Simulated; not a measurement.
Method: DFT PBE, scalar-relativistic, plane waves, PAW. Settings: cutoff 420 eV, Γ-centred meshes spaced at most about 0.3 Å⁻¹ (2π included), Gaussian smearing. Spin is collinear.

Temperature and zero-point effects are left out.

Two relaxed structures of MnO2:

A. (parallel moments up to 2.5 μB)

```yaml
crystal:
  lattice:
    - [1.43862, 0.83059, 5.36181]
    - [-1.43862, 0.83059, 5.36181]
    - [0.00000, -1.66118, 5.36181]
  atoms:
    - { symbol: Mn, position: [0.00000, 0.00000, 0.00000] }
    - { symbol: O, position: [0.27398, 0.27398, 0.27398] }
    - { symbol: O, position: [0.72602, 0.72602, 0.72602] }
```

B. (parallel moments up to 2.5 μB)

```yaml
crystal:
  lattice:
    - [2.87688, 0.00000, 0.00000]
    - [-1.43844, 2.49145, 0.00000]
    - [0.00000, 0.00000, 5.43059]
  atoms:
    - { symbol: Mn, position: [0.00000, 0.00000, 0.00000] }
    - { symbol: O, position: [0.66667, 0.33333, 0.82413] }
    - { symbol: O, position: [0.33333, 0.66667, 0.17587] }
```

**Question.** Which is lower in energy, and by how much?

**Answer.** They are level within the accuracy (under 1 meV/atom apart). A has the cadmium chloride type, space group R-3m (No. 166), 12.8 Å³/atom and a gap of 1.03 eV on its mesh; B has the cadmium iodide type, space group P-3m1 (No. 164), 13.0 Å³/atom and a gap of 1.03 eV. In A, around Mn lie 6 O at 1.92 Å; around O lie 3 Mn at 1.92 Å. In B, around Mn lie 6 O at 1.92 Å; O is surrounded by 3 Mn at 1.92 Å. Origin: A and B, each invented, matching a Materials Project cell. The lowest form computed isn't among them: it has space group P-42_1m (No. 113), 9.4 Å³/atom and lies 38 meV/atom below the best shown.

Weakly bound directions are ill-defined at this level, which has no dispersion term (R-3m, P-3m1), and this can change margins and order among such cells. Kohn–Sham gaps at this level usually fall short of measured ones. No Hubbard U is applied to the 3d shell of Mn. Another magnetic order may lie lower. Cells relaxed within their symmetry can be saddle points. Some candidate types were left out of the draw beforehand, so a known form may be missing.
